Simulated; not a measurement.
# Guessed and relaxed cells of TiNbTe3

The guess for TiNbTe3 was proposed by analogy with related compounds (P2_1/m, No. 11). Its size is a guess.

start.xyz

```xyz
10
Lattice="7.1900 0.0000 0.0000 0.0000 3.7000 0.0000 -3.4291 0.0000 9.6962" Properties=species:S:1:pos:R:3 pbc="T T T"
Ti    0.7414    0.9250    4.6736
Ti    3.0195    2.7750    5.0226
Nb    0.5792    0.9250    1.4932
Nb    3.1817    2.7750    8.2030
Te    5.4126    0.9250    0.1261
Te    2.9357    0.9250    2.8604
Te   -0.6228    2.7750    3.1028
Te   -1.6517    2.7750    9.5701
Te    0.8252    2.7750    6.8358
Te    4.3837    0.9250    6.5934
```

Computed with an electronic-structure code, DFT PBE, scalar-relativistic, plane waves, PAW. Cutoff 420 eV, Gaussian smearing, Γ-centred meshes. Cell and atoms relax first on a coarse mesh, the cell is then made exact in the group found at 0.06 to 0.08 Å, and last on a converged mesh; the steps can't lower the symmetry of their start. No spin polarisation.

end.xyz

```xyz
10
Lattice="7.2030 0.0000 0.0000 0.0000 3.6911 0.0000 -2.5764 0.0000 9.3842" Properties=species:S:1:pos:R:3 pbc="T T T"
Ti    0.8305    0.9228    4.6835
Ti    3.7961    2.7684    4.7007
Nb    0.4540    0.9228    1.2418
Nb    4.1726    2.7684    8.1425
Te    5.1773    0.9228    0.1251
Te    2.8675    0.9228    2.8866
Te   -0.7353    2.7684    3.1808
Te   -0.5507    2.7684    9.2591
Te    1.7590    2.7684    6.4976
Te    5.3619    0.9228    6.2035
```

The symmetry stays P2_1/m (No. 11). The volume per atom shrinks by 3.3 %, from 25.8 to 24.9 Å³. The shortest distance goes from 2.72 Å (Nb–Te) to 2.72 Å (Ti–Te).

For TiNbTe3, the volume per atom is 24.95 Å³, the density is 6.97 g/cm³ and the energy over the elements is −0.57 eV/atom. The gap on the 6×8×4 mesh of the 10-atom cell is 0 eV (a metal).

Formation energies are uncorrected and refer to the elements' standard structures at the same level. A negative formation energy is needed for stability but isn't enough: competing phases decide.

The last run used Gaussian smearing of 0.10 eV. These runs have no spin–orbit coupling, which can matter for Te. The reference form of Te is held partly by dispersion forces, which this level lacks. A later test with randomly moved atoms came back to the same energy, though modes that don't fit the test's cell weren't probed.

Wall-clock times with 10 atoms in the input, where recorded: PBE single point, 2.5 min; PBE cell relaxation (2 runs), 2.3 to 7.1 min each. They ran on one thread of Intel Xeon Platinum 8488C (Sapphire Rapids). Launch command: `dft run input.yaml --threads 1 --pin off --max-ram 2560MiB --backend cpu --events-out ev --progress --plain --runs-dir out`. This isn't a like-for-like benchmark. The hosts were shared, so the times are rough. The program was a development build.
